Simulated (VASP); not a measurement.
# Na: band structure

Na, P6_3/mmc (no. 194), 2 atoms in the cell. LDA; PAW potentials Na_pv (LDA set).

What the run is for: bands; Route: KPOINTS_OPT.

## Input

INCAR:
```
SYSTEM = Na
GGA = CA ; ISMEAR = 1
SIGMA = 0.05 ; LWAVE = .False.
LCHARG = .False. ; NBANDS = 32
PREC = Accurate ; LASPH = .True.
LREAL = .False. ; ALGO = Normal
EDIFF = 1E-7 ; NELM = 120
GGA_COMPAT = .False. ; ENCUT = 520
```

KPOINTS:
```
Automatic mesh
0
Gamma
  19 19 10
  0 0 0
```

KPOINTS_OPT:
```
path GMKGALHA,LM,KH
12
line-mode
reciprocal
 0.0000000000  0.0000000000  0.0000000000  G
 0.5000000000  0.0000000000  0.0000000000  M

 0.5000000000  0.0000000000  0.0000000000  M
 0.3333333333  0.3333333333  0.0000000000  K

 0.3333333333  0.3333333333  0.0000000000  K
 0.0000000000  0.0000000000  0.0000000000  G

 0.0000000000  0.0000000000  0.0000000000  G
 0.0000000000  0.0000000000  0.5000000000  A

 0.0000000000  0.0000000000  0.5000000000  A
 0.5000000000  0.0000000000  0.5000000000  L

 0.5000000000  0.0000000000  0.5000000000  L
 0.3333333333  0.3333333333  0.5000000000  H

 0.3333333333  0.3333333333  0.5000000000  H
 0.0000000000  0.0000000000  0.5000000000  A

 0.5000000000  0.0000000000  0.5000000000  L
 0.5000000000  0.0000000000  0.0000000000  M

 0.3333333333  0.3333333333  0.0000000000  K
 0.3333333333  0.3333333333  0.5000000000  H
```

POSCAR:
```
Na
1.0
    3.7670000000      0.0000000000      0.0000000000
   -1.8835000000      3.2623176961      0.0000000000
    0.0000000000      0.0000000000      6.1540000000
Na
2
Direct
    0.6666666667      0.3333333333      0.7500000000
    0.3333333333      0.6666666667      0.2500000000
```

Commands:
```
cat potpaw_LDA.64/Na_pv/POTCAR > POTCAR
mpirun -np 1 vasp_std > vasp.out
```

## Result

- Smallest gap over path and mesh (eV): 0.000
- Fermi level (eV): 0.119

VASP 6.6.1 took 448 s on 1 core (Intel Xeon 6975P-C (Granite Rapids)), a shared host.
